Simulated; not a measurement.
How settings move the G0W0 gap of SrZrN2 (ordering on rocksalt)

SrZrN2 as one 4-atom ordering (R-3m) on the rocksalt lattice, relaxed with r2SCAN; one-shot G0W0 without spin-orbit coupling. These are computed values for a spin-unpolarised cell that may be hypothetical; none is a measurement.

```
Sr Zr N
1.0
     1.68648    0.97369    5.91670
    -1.68648    0.97369    5.91670
     0.00000   -1.94738    5.91670
Sr Zr N
1 1 2
Cartesian
  1.6865 0.9737 5.9167
  0.0000 0.0000 8.8751
  0.0000 0.0000 4.1440
  0.0000 0.0000 13.6061
```

Gaps are read over the mesh points alone. G0W0 here is at a finite number of bands, screening cutoff and k mesh, not at the basis limit.

| start | potentials | frequency model | mesh | empty bands | screening cutoff (eV) | Kohn-Sham gap (eV) | G0W0 gap (eV) | rough cost |
| --- | --- | --- | --- | --- | --- | --- | --- | --- |
| PBE | PAW | contour deformation | 4×4×4 | 94 | 80 | 0.26 | 0.47 | 70 core-seconds |
| PBE | PAW | contour deformation | 4×4×4 | 219 | 140 | 0.26 | 0.64 | 3 core-minutes |
| PBE | PAW | contour deformation | 4×4×4 | 402 | 210 | 0.26 | 0.74 | 10 core-minutes |
| HSE06 | PAW | contour deformation | 4×4×4 | 219 | 140 | 1.17 | 1.09 | 6 core-minutes |
| LDA | PAW | contour deformation | 4×4×4 | 219 | 140 | 0.15 | 0.69 | 2.6 core-minutes |
| r2SCAN | PAW | contour deformation | 4×4×4 | 219 | 140 | 0.60 | 0.77 | 3 core-minutes |
| PBE | PAW | Godby-Needs pole | 4×4×4 | 219 | 140 | 0.26 | 0.59 | 2.6 core-minutes |
| PBE | PAW | contour deformation | 6×6×6 | 94 | 80 | 0.29 | 0.53 | 8 core-minutes |
| PBE | norm-conserving | contour deformation | 4×4×4 | 219 | 140 | 0.25 | 0.64 | 11 core-minutes |

G0W0 moves the gap on the mesh from 0.26 eV (PBE) to 0.74 eV (Γ to F). Renormalisation factors Z lie between 0.68 and 0.76.

Raising bands and cutoff together moves the gap by +0.17 eV (80 to 140 eV), then +0.10 eV (140 to 210 eV); the last step is still large, so the basis limit isn't reached. Starting from HSE06 (1.17 eV against PBE's 0.26 eV) gives 1.09 eV, +0.45 eV from G0W0@PBE at the same screening cutoff. Starting from LDA (0.15 eV against PBE's 0.26 eV) gives 0.69 eV, +0.05 eV from G0W0@PBE at the same screening cutoff. Starting from r2SCAN (0.60 eV against PBE's 0.26 eV) gives 0.77 eV, +0.13 eV from G0W0@PBE at the same screening cutoff. The Godby-Needs plasmon pole differs from contour deformation by -0.05 eV. A 6×6×6 mesh in place of 4×4×4 changes the opening over PBE by +0.03 eV (the gap on the mesh by +0.06 eV, the PBE gap by +0.03 eV). Norm-conserving potentials (wave cutoff 1240 eV against 420 eV) shift the quasiparticle gap by 0.00 eV and the PBE gap by -0.01 eV. On these meshes the dielectric constant comes out too large, which adds an error that these runs don't bound. r2SCAN runs take a wave cutoff of 500 eV.

Hardware for the timed runs behind this: 2 threads of Intel Xeon Platinum 8375C (Ice Lake). The hosts were shared with other jobs. The program was a development build.
